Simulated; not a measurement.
All numbers below come from DFT PBE, scalar-relativistic, plane waves, PAW. All cells share a 420 eV cutoff and Γ-centred k meshes spaced at most about 0.3 Å⁻¹ (about 0.25 or finer for metals, 2π included). Spin is collinear.

Each guess is relaxed in cell and atoms at zero pressure, on a coarse mesh first where it starts far from rest and then on a converged one. The steps can't lower the symmetry of the start, but it can rise. Energies are static (0 K, no zero-point motion).

Two unrelaxed guesses for YF4:

Guess 1.

```yaml
crystal:
  lattice:
    - [3.29794, -3.50829, 0.00000]
    - [3.29794, 3.50829, 0.00000]
    - [0.00000, 0.00000, 2.93438]
  atoms:
    - { symbol: Y, position: [0.00000, 0.00000, 0.00000] }
    - { symbol: F, position: [0.27967, 0.27967, 0.00000] }
    - { symbol: F, position: [0.18155, 0.81845, 0.50000] }
    - { symbol: F, position: [0.81845, 0.18155, 0.50000] }
    - { symbol: F, position: [0.72033, 0.72033, 0.00000] }
```

Guess 2.

```yaml
crystal:
  lattice:
    - [4.30637, 0.00000, 0.00000]
    - [0.00000, 4.30637, 0.00000]
    - [0.00000, 0.00000, 4.30637]
  atoms:
    - { symbol: Y, position: [0.50000, 0.50000, 0.50000] }
    - { symbol: F, position: [0.50000, 0.00000, 0.00000] }
    - { symbol: F, position: [0.00000, 0.50000, 0.00000] }
    - { symbol: F, position: [0.00000, 0.00000, 0.50000] }
    - { symbol: F, position: [0.00000, 0.00000, 0.00000] }
```

Question: Which guess leads to the lower structure, and by how much?

Answer: Guess 1 ends lower, by 1.21 eV/atom. Guess 1: Cmmm at 13.6 Å³/atom → Cmmm at 20.7 Å³/atom; Guess 2: Pm-3m at 16.0 Å³/atom → Pm-3m at 12.9 Å³/atom. Counting F atoms around Y (those within 1.25 times the shortest such distance or 1.15 times the sum of covalent radii; a plus sign parts nearer from farther groups), the end of guess 1 has Y 6 and the end of guess 2 has Y 12+8. End of guess 1. Conventional cell: a = 6.259 Å, b = 9.385 Å, c = 3.525 Å. Y is surrounded by 6 F at 2.18–2.20 Å; F on a site of symmetry m2m is surrounded by 2 Y at 2.20 Å; F on a site of symmetry 2mm is surrounded by 1 F at 1.90 Å and 1 Y at 2.18 Å. End of guess 2. Conventional cell: a = 4.013 Å. Y has 12 F at 2.84 Å and 8 F at 3.48 Å; around F on a site of symmetry 4/mmm lie 2 F at 2.01 Å, 4 Y at 2.84 Å and 8 F at 2.84 Å; around F on a site of symmetry m-3m lie 6 F at 2.01 Å (long contacts).

Ends held by symmetry can be saddle points. Neither end is the lowest form computed: that has space group Im-3m (No. 229) and lies 176 meV/atom below the better end. Weakly bound directions are ill-defined at this level, which has no dispersion term (Cmmm), and this can change margins and order among such cells. The magnetic state reached may not be the lowest. Some structure types and database cells were kept out of the candidates from the start, so a known form may be missing.
